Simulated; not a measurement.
**Polymorphs and borrowed structures of CaCdF4**

CaCdF4 was placed in 7 structures, borrowed from other compounds or built from prototypes, and relaxed with PBEsol and then r2SCAN+rVV10, symmetry kept. Energies are static, from a final single point; gaps are the least over its mesh and special points. Simulated, non-magnetic, generated structures, which need not be known phases.

```json
{"start": "NaHoF4 type (No. 123)", "ends in": "P4/mmm", "volume (Å³/atom)": "13.07", "energy, r2SCAN+rVV10 (meV/atom)": "0", "gap, r2SCAN+rVV10 (eV)": "4.95", "shaken (PBEsol)": "returns (12 atoms)"}
{"start": "AlSbO4 type (No. 65)", "ends in": "Cmmm", "volume (Å³/atom)": "15.35", "energy, r2SCAN+rVV10 (meV/atom)": "81", "gap, r2SCAN+rVV10 (eV)": "5.20", "shaken (PBEsol)": "returns (12 atoms)"}
{"start": "InPS4 type (No. 82)", "ends in": "I-4", "volume (Å³/atom)": "13.39", "energy, r2SCAN+rVV10 (meV/atom)": "344", "gap, r2SCAN+rVV10 (eV)": "4.09", "shaken (PBEsol)": "falls 238 meV"}
{"start": "WOF4 type (No. 79)", "ends in": "I422", "volume (Å³/atom)": "12.93", "energy, r2SCAN+rVV10 (meV/atom)": "224", "gap, r2SCAN+rVV10 (eV)": "3.98", "shaken (PBEsol)": "not tested"}
{"start": "CuTeO4 type (No. 65)", "ends in": "Cmmm", "volume (Å³/atom)": "15.35", "energy, r2SCAN+rVV10 (meV/atom)": "81", "gap, r2SCAN+rVV10 (eV)": "5.20", "shaken (PBEsol)": "returns (12 atoms)"}
{"start": "BPO4 type (No. 82)", "ends in": "I-4", "volume (Å³/atom)": "13.39", "energy, r2SCAN+rVV10 (meV/atom)": "344", "gap, r2SCAN+rVV10 (eV)": "4.09", "shaken (PBEsol)": "falls 238 meV"}
{"start": "NdInCu4 type (No. 216)", "ends in": "F-43m", "volume (Å³/atom)": "12.07", "energy, r2SCAN+rVV10 (meV/atom)": "1642", "gap, r2SCAN+rVV10 (eV)": "metal", "shaken (PBEsol)": "falls 1476 meV"}
```
Energies count from the lowest cell; the last column tells what a randomly displaced small cell does when relaxed without symmetry, which tests only the distortions that fit it.

Of the symmetric cells the lowest is the one started from NaHoF4 type (No. 123), which ends in P4/mmm (No. 123), 81 meV an atom below the next (AlSbO4 type (No. 65)). Other structures, not tried here, could lie lower.

The start from CuTeO4 type (No. 65) relaxes into the same structure as AlSbO4 type (No. 65). The start from BPO4 type (No. 82) relaxes into the same structure as InPS4 type (No. 82). The falls are PBEsol's, in meV an atom on the shaken cell's own mesh; a cell that falls isn't a minimum, and its place in the table may change once it distorts.

The cells in order of energy (the first three):
- NaHoF4 type (No. 123): P4/mmm, 13.07 Å³ an atom. Ca has 8 F at 2.34 Å; Cd has 8 F at 2.33 Å; F has 2 Cd at 2.33 Å and 2 Ca at 2.34 Å.
- AlSbO4 type (No. 65): Cmmm, 15.35 Å³ an atom. Ca has 6 F at 2.23–2.25 Å; Cd has 6 F at 2.20–2.25 Å; F has 1 Cd at 2.20 Å and 2 Ca at 2.25 Å; F has 1 Ca at 2.23 Å and 2 Cd at 2.25 Å.
- WOF4 type (No. 79): I422, 12.93 Å³ an atom. Ca has 8 F at 2.35 Å; Cd has 8 F at 2.35 Å; F has 2 Cd at 2.35 Å and 2 Ca at 2.35 Å.

The lowest symmetric cell:
```xyz
6
Lattice="3.8128 0.0000 0.0000 0.0000 3.8128 0.0000 0.0000 0.0000 5.3925" Properties=species:S:1:pos:R:3 pbc="T T T"
Ca    0.0000    0.0000    0.0000
Cd    1.9064    1.9064    2.6963
F     1.9064    0.0000    4.0412
F     0.0000    1.9064    1.3513
F     1.9064    0.0000    1.3513
F     0.0000    1.9064    4.0412
```

Spin-orbit coupling is left out.

Wall time of the runs: r2SCAN+rVV10 single point (7 runs, 6 atoms), 12 to 29 s each on 2 threads; r2SCAN+rVV10 relaxation (7 runs, 6 atoms), 25 s to 2.2 min each on 2 threads; PBEsol relaxation (13 runs, 6 to 12 atoms), 19 s to 5.7 min each on 2 threads, plus one NVIDIA H100 GPU for 6 of the runs. They ran on 2 threads of AMD EPYC 7R13 (Zen 3), plus one NVIDIA H100 GPU for 6 of the runs. Each time covers all that its run computed. The hosts were shared, so the times are rough. The program was a development build.
